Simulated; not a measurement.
Runs of the program on CoP. The structure is cubic, space group Fm-3m (No. 225). Conventional cell: a = 4.622 Å, b = 4.622 Å, c = 4.622 Å, α = 90.00°, β = 90.00°, γ = 90.00°. Co (site symmetry m-3m) is surrounded by 6 P at 2.31 Å. Around P (site symmetry m-3m) lie 6 Co at 2.31 Å. The cell was built by a generator and needn't be a form met in nature.

```csv
U,gap on the mesh (eV),pressure (GPa),moment (μB)
Co d U = 8 eV,none,44.2,2.10
Co d U = 1 eV,none,(a),0.18
Co d U = 6 eV,none,36.2,2.07
Co d U = 2 eV,none,4.1,0.47
```

Alike in all rows: task projected density of states; level r2SCAN+U; potentials or basis built-in PAW; spin collinear, ferromagnetic start; cell as given; k mesh 10 × 10 × 10; cutoff (eV) 500; smearing fermi-dirac 0.05 eV.

**Question.** Fill in the values left out.

**Answer.** (a) -0.9.

Caveats: the magnetic or orbital state may not be the lowest; the PAW data sets come from PBE, with cores solved anew for the run's functional, which leaves a small shift of forces and pressure; the U is typed as a test and isn't derived for this compound; the density of states is complete only up to the lowest level of the last band computed; a cell with one magnetic atom can't hold antiferromagnetic order, which such compounds often take (some runs); the pressure on the cell as given is tens of GPa (some runs); the starting moments weren't kept (some runs).

A gap of «none» marks a metal or a gap under the smearing width.

Runs at the PBE level aren't shown here.

Time and hardware: 4 timed runs behind this (inputs of 2 atoms) needed 1.7 to 3.3 min of wall time each, on 2 threads of Arm Neoverse V1. Launch command: `dft run input.yaml --threads 2 --pin off --max-ram 5632MiB --backend cpu --events-out ev --progress --plain --runs-dir out`. The hosts were shared, so the times are rough. The program was a development build.
